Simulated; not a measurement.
# Levels of theory for Zr3SiO8 (anatase sites, Cm)

All numbers come from a plane-wave code. Note: simulated data, non-magnetic, for a generated structure that need not be the stable one.

The cell is Zr3SiO8 on the sites of the anatase structure (relaxed group Cm); cell and atoms were relaxed with r2SCAN. The symmetry is Cm (No. 8, monoclinic); conventional cell a = 11.019 Å, b = 3.936 Å, c = 7.640 Å, β = 110.7°, 12.92 Å³ an atom. Zr is surrounded by 5 O at 2.02–2.08 Å; Zr is surrounded by 6 O at 2.00–2.21 Å; O is surrounded by 3 Zr at 2.03–2.12 Å; O is surrounded by 1 Si at 1.74 Å and 1 Zr at 2.00 Å; O is surrounded by 3 Zr at 2.02–2.11 Å; O is surrounded by 3 Zr at 2.04–2.13 Å; Zr is surrounded by 6 O at 2.03–2.13 Å; Si is surrounded by 6 O at 1.74–2.00 Å (further sites aren't listed).

```
Zr O Si
1.0
     5.50866   -1.96795    0.09665
     5.50866    1.96795    0.09665
    -2.82159    0.00000    7.09973
Zr O Si
3 8 1
Direct
  0.97410 0.97410 0.98417
  0.25808 0.25808 0.36845
  0.01163 0.01163 0.50866
  0.46368 0.46368 0.47372
  0.22709 0.22709 0.09382
  0.05356 0.05356 0.26645
  0.80537 0.80537 0.41888
  0.41249 0.41249 0.95082
  0.21582 0.21582 0.63071
  0.06550 0.06550 0.79402
  0.77252 0.77252 0.88668
  0.24016 0.24016 0.87362
```

On this one geometry the levels give:

| level | k mesh | gap (eV) | kind | edges | least direct gap (eV) |
| --- | --- | --- | --- | --- | --- |
| PBE | 8×8×4 | 3.37 | indirect | D₂–A (0.07) → Γ | 3.59 |
| PBE+SOC | 8×8×4 | 3.37 | indirect | (0.240, -1/4, -1/2) → Γ | 3.59 |
| r2SCAN | 8×8×4 | 3.87 | indirect | (0.240, -1/4, -1/2) → Γ | 4.05 |
| HSE06 | 4×4×2 | 4.97 | indirect | (0.240, -1/4, -1/2) → Γ | 5.19 |
| PBE0 | 4×4×2 | 5.74 | indirect | (0.240, -1/4, -1/2) → Γ | 5.96 |

PBE: smearing of 0.02 eV; the others have fixed occupations.
Wave cutoffs: 420 eV, 500 eV (r2SCAN).
Points off the special ones are mesh points or PBE's searched band edges, reused at the other levels.

The HSE06 gap is indirect, 4.97 eV (k = (0.240, -1/4, -1/2) to Γ), below the direct gap of 5.19 eV at L₂. Spin-orbit coupling changes the PBE gap by 0.000 eV, to 3.37 eV.

r2SCAN covers 32 % of the step from PBE to HSE06. Spin-orbit coupling moves the least or the direct gap by up to 0.01 eV, so it can be left out where a tenth of an eV counts. All these functionals give a gap of the same kind, indirect.

r2SCAN (ground state on 6×6×4): The clamped-ion dielectric constant comes out as a tensor with principal values 3.91, 3.99, 4.03. Born charges, averaged over directions: Zr +4.90 to +5.26, O -2.65 to -2.22, Si +4.34 e. The program notes that the ground state's band table doesn't vouch for all the bands that the response reads.

Only the levels marked +SOC include spin-orbit coupling.

Coordinates of k points refer to the reciprocal vectors of the primitive cell of the runs.

The meshes of the hybrids are coarse, so their gaps aren't converged to the digits shown.

Cost: 8 timed runs behind this (inputs of 12 atoms) needed 4.2 to 81 s of wall time each (median 26 s), on one NVIDIA H100 GPU, with 2 threads of AMD EPYC 7R13 (Zen 3). For example: PBE band structure, 4.2 s; r2SCAN single point, 10 s; r2SCAN relaxation, 19 s; PBE relaxation, 33 s; HSE06 single point, 47 s; PBE0 single point, 51 s. Each time covers all that its run computed. The hosts were shared, and the program was a development build.
